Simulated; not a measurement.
Al3BSb4 as one 8-atom ordering (Pmm2) on the zincblende lattice, relaxed with r2SCAN. B is surrounded by 4 Sb at 2.32–2.43 Å; Sb is surrounded by 2 B at 2.43 Å and 2 Al at 2.66 Å; Al is surrounded by 4 Sb at 2.64–2.66 Å; Sb is surrounded by 1 B at 2.32 Å and 3 Al at 2.65–2.71 Å; Al is surrounded by 4 Sb at 2.64–2.71 Å; Sb is surrounded by 4 Al at 2.64 Å.

Space group Pmm2 (No. 25). a = 4.181 Å, b = 8.432 Å, c = 5.994 Å, α = 90.00°, β = 90.00°, γ = 90.00°
```csv
atom,site,symmetry,x,y,z
B,1a,mm2,0.0000,0.0000,0.9914
Sb,1c,mm2,0.5000,0.0000,0.1994
Al,2h,m..,0.5000,0.2326,0.4987
Sb,2g,m..,0.0000,0.2245,0.7689
Al,1b,mm2,0.0000,0.5000,0.0030
Sb,1d,mm2,0.5000,0.5000,0.2710
```

The questions ask for values computed with a plane-wave code on this geometry. All values are calculated for a non-magnetic cell, which may be hypothetical.

Q: Is there a gap with PBE, and of what kind?

A: PBE gives an indirect gap of 0.29 eV, from Γ to Z; the least direct gap is 0.41 eV at Γ.

Q: Estimate the gap with PBE+SOC on 6×4×4.

A: With PBE+SOC the valence top lies at Γ and the conduction bottom at Z, 0.15 eV higher; the smallest vertical gap, at Γ, is 0.27 eV. The gap differs by -0.14 eV from PBE's.

Q: How does the gap change from PBE to r2SCAN (6×4×4)?

A: The r2SCAN gap is indirect, 0.48 eV (Γ to Z), below the direct gap of 0.61 eV at Γ. The gap differs by +0.19 eV from PBE's.

Q: Order these levels by the gap that they give, smallest first.
A. PBE0
B. r2SCAN
C. PBE
D. HSE06

A: C (0.29 eV), B (0.48 eV), D (0.86 eV), A (1.50 eV).

Only the levels marked +SOC include spin-orbit coupling.

The meshes of the hybrids are coarse, so their gaps aren't converged to the digits shown.

Time and hardware: 7 timed runs behind this (inputs of 8 atoms) took 6.5 to 73 s of wall time each (median 27 s), on 4 threads of AMD EPYC 9R45 (Zen 5). For example: PBE band structure, 6.5 s; r2SCAN single point, 6.5 s; PBE relaxation, 19 s; r2SCAN relaxation, 32 s; PBE0 single point, 73 s; HSE06 single point, 73 s. This isn't a like-for-like benchmark. The hosts were shared, so the times are rough. The program was a development build.
